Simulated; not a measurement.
Method: DFT PBE, scalar-relativistic, plane waves, PAW. All cells share a 420 eV cutoff and Γ-centred k meshes spaced about 0.3 Å⁻¹ or finer (0.25 for metals, 2π included). No spin polarisation.

Relaxed structures of Si3Cl2, with energies over the first row. Coordination counts Cl atoms around Si (those within 1.25 times the shortest such distance or 1.15 times the sum of covalent radii; a plus sign parts nearer from farther groups; the shortest distance is added where it is long for a bond; a slash parts the counts of unlike sites).

```
#    form                     sites  V (Å³/atom)         coordination  ΔE (meV/atom)
1  P2_1/m  Si 2e, 2e, 2e; Cl 2e, 2e         28.9  Si 1/5+1 from 3.6 Å              0
2  C222_1          Si 8c, 4a; Cl 8c         42.9  Si 1/2+2 from 3.8 Å             63
```

A further structure, relaxed alike:

```cif
data_structure
_symmetry_space_group_name_H-M 'P-42_1m'
_symmetry_Int_Tables_number 113
_cell_length_a 5.9527
_cell_length_b 5.9527
_cell_length_c 5.5726
_cell_angle_alpha 90.000
_cell_angle_beta 90.000
_cell_angle_gamma 90.000
_cell_volume 197.46
loop_
_atom_site_label
_atom_site_type_symbol
_atom_site_symmetry_multiplicity
_atom_site_Wyckoff_symbol
_atom_site_fract_x
_atom_site_fract_y
_atom_site_fract_z
_atom_site_occupancy
Si1 Si 2 a 0.50000 0.50000 0.00000 1
Si2 Si 4 e 0.14666 0.64666 0.81574 1
Cl1 Cl 4 e 0.18791 0.68791 0.43908 1
```

Question: Where does it fall in the ranking, and at what energy?

Answer: It is the lowest, 31 meV/atom below row 1, with space group P-42_1m (No. 113) and 19.7 Å³/atom. Counting Cl atoms around Si, this cell has Si 1/4+4 from 3.3 Å and row 1 has Si 1/5+1 from 3.6 Å. This cell holds Si–Si nets (shortest 2.47 Å); row 1 holds Si–Si chains (shortest 2.38 Å). Si on a site of symmetry -4 has 4 Si at 2.50 Å; Si on a site of symmetry m has 1 Cl at 2.13 Å and 3 Si at 2.47–2.50 Å; Cl has 1 Si at 2.13 Å.

Weakly bound directions are ill-defined at this level, which has no dispersion term (P-42_1m, P2_1/m, C222_1), and this can change margins and order among such cells. With atoms moved at random, row 1, row 2 and the further cell came back. Some structure types and database cells were kept out of the candidates from the start, so a known form may be missing.

Wall-clock times, where recorded: PBE cell relaxation (3 runs, 10 atoms), 37 s to 2 min each on one thread; PBE phonon run, 2.2 min on 3 threads. They ran on AMD EPYC 9R45 (Zen 5). Launch command of the longest: `dft run input.yaml --threads 3 --pin off --max-ram 7680MiB --backend cpu --events-out ev --progress --plain --runs-dir out`. Each time covers all that its run computed. The hosts were shared with other jobs. The program was a development build.
